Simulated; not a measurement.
Level of theory: DFT PBE, scalar-relativistic, plane waves, PAW. All cells share a 420 eV cutoff and Γ-centred k meshes spaced at most about 0.3 Å⁻¹ (about 0.25 or finer for metals, 2π included). No spin polarisation.

All energies are static (0 K, no zero-point motion).

Compare these two cells of Ta2Ru3, each relaxed at this level.

A.

```
Ta Ru
1.0
     2.84473    0.00000    0.00000
    -1.42236    2.46361    0.00000
     0.00000    0.00000   22.22082
Ta Ru
4 6
Direct
  0.66667 0.33333 0.10037
  0.66667 0.33333 0.30119
  0.66667 0.33333 0.69881
  0.66667 0.33333 0.89963
  0.33333 0.66667 0.00000
  0.33333 0.66667 0.20113
  0.33333 0.66667 0.40696
  0.33333 0.66667 0.59304
  0.33333 0.66667 0.79887
  0.66667 0.33333 0.50000
```

B.

```
Ta Ru
1.0
     2.79834    0.00000    0.00000
    -1.39917    2.42344    0.00000
     0.00000    0.00000   23.11518
Ta Ru
4 6
Direct
  0.33333 0.66667 0.32908
  0.33333 0.66667 0.55701
  0.66667 0.33333 0.44299
  0.66667 0.33333 0.67092
  0.33333 0.66667 0.95417
  0.33333 0.66667 0.13676
  0.33333 0.66667 0.77226
  0.66667 0.33333 0.04583
  0.66667 0.33333 0.22775
  0.66667 0.33333 0.86324
```

**Question.** Which arrangement of the elements on these sites is preferred, and by what margin?

**Answer.** A is lower, by 85 meV/atom. The two share one framework of sites and differ in which element sits where. A has Ta and Ru ordered on hcp sites, space group P-6m2 (No. 187), 15.6 Å³/atom and no gap on its mesh; B has Ta and Ru ordered on hcp sites, space group P-3m1 (No. 164), 15.7 Å³/atom and no gap. Counting all near atoms (those within 1.25 times the shortest distance at each site; a plus sign parts nearer from farther groups; a slash parts the counts of unlike sites), A has Ta 12, Ru 12 and B has Ta 12/6+6, Ru 12. Even the lower one lies +0.04 eV/atom against the reference forms of the elements (uncorrected), so neither is stable at this level. Both come from invented guesses.

These runs have no spin–orbit coupling, which can matter for Ta. Cells relaxed within their symmetry can be saddle points.
